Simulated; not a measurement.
Cu, bcc: geometry optimisation

Computed with DFT, r2SCAN, plane waves (500 eV) with PAW, scalar-relativistic. (PAW data from PBE, frozen cores regenerated.)

k-point mesh 15×15×15, Fermi-Dirac smearing 0.1 eV, no spin polarisation. Cell and atoms relax.

Starting structure:

```
Cu
1.0
    -1.43460    1.43460    1.43460
     1.43460   -1.43460    1.43460
     1.43460    1.43460   -1.43460
Cu
1
Direct
  0.00000 0.00000 0.00000
```

Problem. The pressure at the start is -4.3 GPa. By how much does the volume change?

Solution. From 11.81 to 11.48 Å³ per atom, -2.8 %. The final cell has a = 2.842 Å.

Problem. How much energy does the relaxation gain?

Solution. 4.7 meV per atom.

Path of the relaxation (the plane waves are chosen anew near the end, which can shift the energy a little):

| step | E − E(final) (meV/atom) | V (Å³/atom) | P (GPa) | max force (eV/Å) |
| --- | --- | --- | --- | --- |
| 0 | 4.66 | 11.810 | -4.31 | 0.000 |
| 1 | 1.02 | 11.635 | -2.16 | 0.000 |
| 2 | -0.17 | 11.466 | 0.14 | 0.000 |
| 3 | -0.17 | 11.476 | 0.00 | 0.000 |
| 4 | 0.00 | 11.476 | -0.03 | 0.000 |

The r2SCAN relaxation behind this took 21 s of wall time on one thread of Intel Xeon Platinum 8259CL (Skylake/Cascade Lake). Launch command: `dft run input.yaml --threads 1 --pin off --max-ram 3584MiB --backend cpu --events-out ev --progress --plain --runs-dir out`. The host was shared, so the time is rough. The program was a development build.
